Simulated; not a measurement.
Li started on a Ti site in cubic perovskite BaTiO3, 40 atoms, charge 0

All numbers come from an electronic-structure code (PAW, plane waves, no spin–orbit coupling) at the single k point (¼, ¼, ¼) without its symmetry partners. The atoms were relaxed with PBEsol in a fixed cell; other functionals are single points on those atoms unless said otherwise. The valence top and gap of the host come from its small cell on a dense mesh, with the band extrema sought between the mesh points, lined up by the mean potential, PBEsol gap 1.81 eV, r²SCAN gap 2.22 eV.

Relaxed structure:

```
CELL_PARAMETERS angstrom
7.94042 0.00000 0.00000
0.00000 7.94042 0.00000
0.00000 0.00000 7.94042
ATOMIC_POSITIONS crystal
Ba 0.00446 0.00422 0.00357
Ba 0.00644 0.00634 0.49249
Ba 0.00682 0.49354 0.00577
Ba 0.00658 0.49623 0.49519
Ba 0.49359 0.00648 0.00554
Ba 0.49630 0.00648 0.49510
Ba 0.49609 0.49592 0.00570
Ba 0.49776 0.49743 0.49680
Li 0.25408 0.25473 0.25350
Ti 0.25242 0.25181 0.74435
Ti 0.25194 0.74523 0.25143
Ti 0.24946 0.75455 0.75401
Ti 0.74542 0.25140 0.25170
Ti 0.75539 0.25266 0.75455
Ti 0.75434 0.75392 0.24455
Ti 0.74988 0.75291 0.74545
O 0.24985 0.24935 0.99062
O 0.25217 0.25171 0.51513
O 0.24996 0.74961 0.99632
O 0.25034 0.75162 0.50104
O 0.75014 0.24899 0.99605
O 0.75219 0.24926 0.50061
O 0.75093 0.74982 0.00145
O 0.75082 0.74992 0.50254
O 0.99135 0.24949 0.24904
O 0.99643 0.24862 0.74953
O 0.99699 0.74962 0.24986
O 0.00013 0.74949 0.75016
O 0.51598 0.25180 0.25175
O 0.50100 0.24896 0.75133
O 0.50171 0.75158 0.24972
O 0.50100 0.74953 0.75068
O 0.24975 0.99060 0.24905
O 0.24963 0.99592 0.74956
O 0.25243 0.51550 0.25181
O 0.24950 0.50059 0.75135
O 0.75034 0.99633 0.24945
O 0.74983 0.99785 0.74982
O 0.75200 0.50091 0.24955
O 0.75039 0.49861 0.75026
```

Chemical potentials μ are those of reference phases of the elements at zero temperature by the same functional (the usual solids, diamond for C, grey Sn, and the molecules H2, N2, O2, F2, Cl2, Br2 and S8).

```
functional  E(defect) − E(host) − Σ nμ + q·E_VBM (eV)  monopole (eV)  alignment (eV)  formation energy at E_F = VBM (eV)         moment (μB)             wall time, shared host
    PBEsol                                       9.72           0.00            0.00                                9.72  1.0 (absolute 2.8)  23 s on NVIDIA GB300 (relaxation)
    r²SCAN                                      10.47           0.00            0.00                               10.47  1.0 (absolute 3.3)                8 s on NVIDIA GB300
```

r²SCAN one-electron levels near the gap (the ten most localised at most), from the host's valence top:

```tsv
level (eV)	spin	filling	atoms sharing it	element of the atom with most weight
-0.28	down	1.00	13.3	spread
-0.28	down	1.00	13.7	spread
-0.28	up	0.03	16.7	spread
-0.20	down	1.00	17.6	spread
0.12	down	0.00	7.2	O
0.13	down	0.00	7.1	O
```

PBEsol tends to spread a hole over several anions where a hybrid would trap it on one, and single points on PBEsol atoms lack that distortion.

All elements are taken at their own reference at once; growth conditions shift these energies, within the limits that competing phases set.

The ideal cubic host may itself distort, and that gain is in these energies.

One k point and a cell of this size can leave errors of several tenths of an eV in such numbers.
